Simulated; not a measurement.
All numbers below come from an electronic-structure code, DFT PBE, scalar-relativistic, plane waves, PAW. All cells share a 420 eV cutoff and Γ-centred k meshes spaced about 0.3 Å⁻¹ or finer (0.25 for metals, 2π included). These runs have no spin polarisation.

All energies are static (0 K, no zero-point motion).

Compare these two cells of Ti₂GeS₃, each relaxed at this level.

A.

```
CELL_PARAMETERS angstrom
3.32319 0.00000 0.00000
-1.66159 2.87796 0.00000
0.00000 0.00000 10.40023
ATOMIC_POSITIONS crystal
Ti 0.00000 0.00000 0.34344
Ti 0.00000 0.00000 0.65656
Ge 0.00000 0.00000 0.00000
S 0.66667 0.33333 0.19875
S 0.66667 0.33333 0.80125
S 0.66667 0.33333 0.50000
```

B.

```
CELL_PARAMETERS angstrom
3.33938 0.00000 0.00000
-1.66969 2.89199 0.00000
0.00000 0.00000 21.14925
ATOMIC_POSITIONS crystal
Ti 0.00000 0.00000 0.32577
Ti 0.00000 0.00000 0.17424
Ti 0.00000 0.00000 0.82576
Ti 0.00000 0.00000 0.67424
Ge 0.00000 0.00000 0.00000
Ge 0.00000 0.00000 0.50000
S 0.66667 0.33333 0.25000
S 0.33333 0.66667 0.10478
S 0.66667 0.33333 0.89522
S 0.66667 0.33333 0.60478
S 0.33333 0.66667 0.39522
S 0.33333 0.66667 0.75000
```

Task: Which would you expect to be lower, and how large is the difference?

Result: A is lower, by 27 meV/atom. A has Ti and Ge ordered on tungsten carbide sites, space group P-6m2 (No. 187), 16.6 Å³/atom and no gap on its mesh; B has space group P6_3/mmc (No. 194), 17.0 Å³/atom and no gap. Counting Ge or S atoms around Ti (for each partner element, those within 1.25 times its shortest distance or 1.15 times the sum of covalent radii, where it is the nearest in units of that sum or under 1.3; a plus sign parts groups by distance over the sum of covalent radii), A has Ti 6+1 and B has Ti 6. In A, Ti has 6 S at 2.44–2.52 Å, 7 Ti at 3.26–3.32 Å and 1 Ge at 3.57 Å; Ge has 6 S at 2.82 Å, 6 Ge at 3.32 Å and 2 Ti at 3.57 Å; around S on a site of symmetry 3m lie 3 Ti at 2.44 Å and 3 Ge at 2.82 Å; 1 more site not described. In B, Ti has 6 S at 2.42–2.51 Å, 7 Ti at 3.20–3.34 Å and 1 Ge at 3.68 Å; around Ge lie 6 S at 2.94 Å, 6 Ge at 3.34 Å and 2 Ti at 3.68 Å; S on a site of symmetry -6m2 has 6 Ti at 2.51 Å; 1 more site not described. Both come from trial cells of a structure search, whose lowest cell (P6_3/mmc, 18.1 Å³/atom) lies 36 meV/atom below the lower of the two.

For metals, differences of a few meV/atom aren't resolved. No dispersion correction is applied, so the spacing and binding between layers, chains or molecules are poorly described (P6_3/mmc), and this can change margins and order among such cells. Trial moments fell under 0.15 μB along the way in P-6m2 and P6_3/mmc; another start might hold them. With atoms moved at random, B (by 63 meV/atom) fell into a lower structure. A had no clear such test and can be a saddle point. Some candidate types were left out of the draw beforehand, so a known form may be missing.

Time and hardware: 5 of the runs behind this (PBE cell relaxation; inputs of 6 to 12 atoms) took 36 s to 3.7 min of wall time each (median 1.9 min), on one thread of AMD EPYC 7R43 (Zen 3). Launch command: `dft run input.yaml --threads 1 --pin off --max-ram 2560MiB --backend cpu --events-out ev --progress --plain --runs-dir out`. The hosts were shared, so the times are rough. The program was a development build.
